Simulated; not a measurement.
YbP: input and output

Input file of the program:

```yaml
crystal:
  lattice:
    - [0.0, 2.805303, 2.805303]
    - [2.805303, 0.0, 2.805303]
    - [2.805303, 2.805303, 0.0]
  atoms:
    - { symbol: Yb, position: [0.5, 0.5, 0.5] }
    - { symbol: P, position: [0.0, 0.0, 0.0] }
kpoints:
  mp_grid: { grid: [3, 3, 3], shift: [0, 0, 0] }
magnetization:
  spin_polarized: false
scf:
  occupations: { method: fermi_dirac }
hamiltonian:
  pseudopotentials: { kind: paw }
  xc: pbe0
basis:
  ecutwfc: 420
  fft_grid_basis: typed
output:
  forces: true
  stress: true
  eigenvalues: true
  bader: true
  populations: true
  elf: true
  write_potential: true
  volumetric_format: npy
  dos:
    e_range: [-12, 8]
    de: 0.05
    projected: { site_lists: { P: [P], Yb: [Yb] } }
```

Parts of the output:

```
Free energy (F): -14549.8172 eV
Frozen-core exchange: fock
Harris-Foulkes:  -14549.8172 eV  (|F-HF|=2.09e-10)
Internal energy: -14549.7837 eV  (E = F + TS)
E sigma→0 (E₀):  -14549.8004 eV
Entropy (-TS):   -0.0335 eV (-16.749 meV/atom)
Fermi energy:    10.9641 eV
--- Per-component energies (eV) ---
  E_band       = 3.6237
  E_kinetic    = 426.6743
  E_local      = -6302.7381  (includes V_loc(G=0)·N_el)
  E_nonlocal   = 569.2524
  E_hartree    = 2763.2346
  E_xc         = -175.2547
  E_vxc        = -206.1566  (∫ρ·V_xc dr)
  E_exx        = -116.9384  (= α·E_x^exact, valence–valence)
  E_paw        = -7844.0468  (= ΣΔE_a)
  E_vpaw       = 224.0003  (= ΣTr[D̂ρ^β])
  E_aug_tail   = 0.0000  (compensation charges beyond the density's cutoff)
  E_ewald      = -3871.6208
  E_core_change = 1.6540  (= ΣΔE_core)
  E_smearing   = -0.0335  (= −TS)
--- Stress (GPa, compression-positive) ---
        2.1432       0.0000       0.0000
        0.0000       2.1432       0.0000
        0.0000       0.0000       2.1432
  P = ⅓ Tr σ = 2.1432 GPa (21.432 kbar)
--- Löwdin populations: 2 sites ---
  site symbol       q [e]
     0     Yb     24.0131
     1      P      4.9622
  spilling = 0.0009 (of n_electrons = 29.0000)
--- Bader charges: 2 sites ---
  site symbol  charge [e]  shift [e]
     0     Yb      1.4400     0.0000
     1      P     -1.4400     0.0000
```

Origin: a known structure type with other elements, at an estimated volume, so it need not be a known compound. Caveats: the exchange threshold is loose for a stress; the SCF threshold is loose for a stress; no spin polarisation, so a magnetic state may lie lower; hybrid functional on a coarse k mesh.

Run time: the run behind this (2 atoms in its input) took 8.4 s of wall time on 2 threads (processor not recorded). The program was a development build.
